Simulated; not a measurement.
input.yaml

```yaml
crystal:
  lattice:
    - [-1.9343387524, 1.9343387524, 1.9343387524]
    - [1.9343387524, -1.9343387524, 1.9343387524]
    - [1.9343387524, 1.9343387524, -1.9343387524]
  atoms:
    - { symbol: Pb, position: [0.0, 0.0, 0.0] }
hamiltonian:
  xc: lda
  pseudopotentials:
    kind: paw
    paw:
      Pb: "pseudopotentials/Pb.paw"
basis:
  ecutwfc: 420
  fft_grid_basis: typed
kpoints:
  mp_grid: { grid: [19, 19, 19], shift: [0, 0, 0] }
magnetization:
  spin_polarized: false
scf:
  occupations: { method: fermi_dirac, width: 0.1 }
```

Terminal output

```
Warning: the record states the generating functional pbe (its physics header spells it `PBE`), which answers neither for hamiltonian.xc's functional nor for the lda family's — results may be inconsistent (PPs are generated against a specific XC)
Engine: dft, aarch64-unknown-linux-gnu
Pseudopotentials: kind: paw
Pseudopotential: Pb, paw, valence charge 14, recommended cutoff 420 eV (normal) 
Functional definition: SPW92
  exchange = slater_x
  correlation = pw_c
Crystal: 1 atoms, lattice volume = 28.951 Å³
Basis set: ecut = 420 eV, 555 PW (Γ)
Bands: 11, of which v1, the nominal top of the filled ones, is band 7 counted from 1 (6 counted from 0)
Symmetry: 48 space group operations
Space group: Im-3m (ITA 229), of the structure as read, at distance tolerance 3.1e-5 Å
k-points: 220 of 6859
Non-local potential: Pb, projectors of the file, l = 0: 2, l = 1: 2, l = 2: 2, l = 3: 2
PAW form: soft (Blöchl's): semilocal exchange-correlation on the pseudo side does not see the compensation charge
PAW frozen core: Pb, regenerated for the run's functional, and the local potential with it (the file was generated under x = pbe(κ = 0.804, μ = 0.2195149727645171), c = pbe(β = 0.06672455060314922))
PAW one-centre angular grid: Pb, 590 points (default); XC on 64 Gauss nodes
Initial density: superposition of atomic densities (neutral atoms: chi_scale 0, normalization atom), corrected by the library's trained network
Initial wavefunctions: pseudopotential atomic-orbital guess
Functional: x = slater, c = lda
SCF iter   1: F=—  HF=-11602.327400 eV  |F-HF|=—  |Δ(HF+E_count)|=         —  Δρ=4.86e-3  dr2=3.81e-3  ethr=1.77e-3  ⟨swp⟩=5.7  Hψ=16147  notcnv=0
SCF iter   2: F=—  HF=-11602.325990 eV  |F-HF|=—  |Δ(HF+E_count)|=   1.41e-3  Δρ=2.68e-3  dr2=1.19e-3  ethr=2.72e-5  ⟨swp⟩=1.1  Hψ=4206  notcnv=0
SCF iter   3: F=—  HF=-11602.325605 eV  |F-HF|=—  |Δ(HF+E_count)|=   3.85e-4  Δρ=4.68e-4  dr2=5.82e-5  ethr=8.47e-6  ⟨swp⟩=2.0  Hψ=3713  notcnv=0  defer=3
SCF iter   4: F=—  HF=-11602.325589 eV  |F-HF|=—  |Δ(HF+E_count)|=   1.58e-5  Δρ=1.45e-4  dr2=4.28e-6  ethr=4.16e-7  ⟨swp⟩=2.0  Hψ=3885  notcnv=0  defer=2
SCF iter   5: F=—  HF=-11602.325588 eV  |F-HF|=—  |Δ(HF+E_count)|=   9.10e-7  Δρ=3.72e-5  dr2=5.13e-7  ethr=3.06e-8  ⟨swp⟩=2.0  Hψ=3558  notcnv=0  defer=2
SCF iter   6: F=-11602.325588 eV  HF=-11602.325588 eV  |F-HF|=7.14e-8  |Δ(HF+E_count)|=   3.28e-8  Δρ=1.41e-5  dr2=7.95e-8  ethr=7.14e-10  ⟨swp⟩=2.2  Hψ=4894  notcnv=0
SCF 1 converged in 6 iterations: F = -11602.325588 eV  dr2 = 7.95e-8
SCF converged after 6 iterations
Free energy (F): -11602.325588 eV
Harris-Foulkes:  -11602.325588 eV  (|F-HF|=7.14e-8)
Internal energy: -11602.306753 eV  (E = F + TS)
E sigma→0 (E₀):  -11602.316170 eV
Entropy (-TS):   -0.018836 eV (-18.836 meV/atom)
Fermi energy:    11.274696 eV
--- Per-component energies (eV) ---
  E_band       = -31.957317
  E_kinetic    = 290.396843
  E_local      = -988.085640  (includes V_loc(G=0)·N_el)
  E_nonlocal   = 353.678701
  E_hartree    = 391.534564
  E_xc         = -219.595792
  E_vxc        = -134.123275  (∫ρ·V_xc dr)
  E_paw        = -10102.686087  (= ΣΔE_a)
  E_vpaw       = -336.882431  (= ΣTr[D̂ρ^β])
  E_aug_tail   = 0.000046  (compensation charges beyond the density's cutoff)
  E_ewald      = -1327.471675
  E_core_change = -0.077714  (= ΣΔE_core)
  E_smearing   = -0.018836  (= −TS)
  E_closure    = -0.000000  (closes the sum)
  Σ components = -11602.325588   (vs F -11602.325588, Δ=0.00e0)
```

Timing: the run behind this took 1.7 s on 2 threads (processor not recorded). The program was a development build.
